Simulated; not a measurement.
All numbers below come from DFT PBE, scalar-relativistic, plane waves, PAW. Several structures of BaO3 were relaxed, and the powder pattern of one of them was computed from 10° to 70° in 2θ (λ = 1.5406 Å; lines under 1 % are left out).

Cu Kα1 powder pattern (kinematic, no thermal factors).
2θ (°) (relative intensity): 19.63 (76), 20.12 (100), 27.29 (63), 28.25 (58), 29.88 (50), 33.84 (39), 36.00 (33), 39.86 (13), 40.91 (40), 44.25 (13), 45.05 (45), 45.76 (33), 47.69 (11), 48.84 (15), 48.98 (14), 50.60 (13), 52.04 (12), 56.31 (7), 58.44 (16), 60.23 (7), 61.06 (17), 61.50 (2), 62.06 (5), 63.22 (5), 63.85 (15), 65.05 (9), 65.41 (12), 65.77 (5), 66.89 (6), 68.54 (2), 68.67 (10), 69.08 (7), 69.87 (2)

Task: Which structure gives it?
A.

Space group P4/mmm (No. 123). a = 4.374 Å, b = 4.374 Å, c = 4.517 Å, α = 90.00°, β = 90.00°, γ = 90.00°
```json
{"atom": "Ba", "site": "1a", "symmetry": "4/mmm", "x": "0.0000", "y": "0.0000", "z": "0.0000"}
{"atom": "O", "site": "1b", "symmetry": "4/mmm", "x": "0.0000", "y": "0.0000", "z": "0.5000"}
{"atom": "O", "site": "2h", "symmetry": "4mm", "x": "0.5000", "y": "0.5000", "z": "0.1460"}
```

B.

Space group Fm-3m (No. 225). a = 6.301 Å, b = 6.301 Å, c = 6.301 Å, α = 90.00°, β = 90.00°, γ = 90.00°
| atom | site | symmetry | x | y | z |
| --- | --- | --- | --- | --- | --- |
| Ba | 4b | m-3m | 0.5000 | 0.0000 | 0.0000 |
| O | 8c | -43m | 0.2500 | 0.7500 | 0.7500 |
| O | 4a | m-3m | 0.0000 | 0.0000 | 0.0000 |

C.

Space group Pm-3m (No. 221). a = 4.002 Å, b = 4.002 Å, c = 4.002 Å, α = 90.00°, β = 90.00°, γ = 90.00°
| atom | site | symmetry | x | y | z |
| --- | --- | --- | --- | --- | --- |
| Ba | 1b | m-3m | 0.5000 | 0.5000 | 0.5000 |
| O | 3d | 4/mm.m | 0.0000 | 0.5000 | 0.0000 |

D.

Space group Cmmm (No. 65). a = 5.977 Å, b = 6.530 Å, c = 4.519 Å, α = 90.00°, β = 90.00°, γ = 90.00°
```tsv
atom	site	symmetry	x	y	z
Ba	2d	mmm	0.0000	0.0000	0.5000
O	2a	mmm	0.0000	0.0000	0.0000
O	4l	mm2	0.5000	0.0000	0.3543
```

Result: D. Its strongest line, at 2θ = 20.12°, has d = λ/(2 sin θ) = 4.409 Å and is the (1 1 0) reflection of the conventional Cmmm cell with a = 5.977 Å, b = 6.530 Å, c = 4.519 Å. The others have their strongest lines at 28.8° (A); 24.4° (B); 22.2° (C).

The cells needn't be stable.
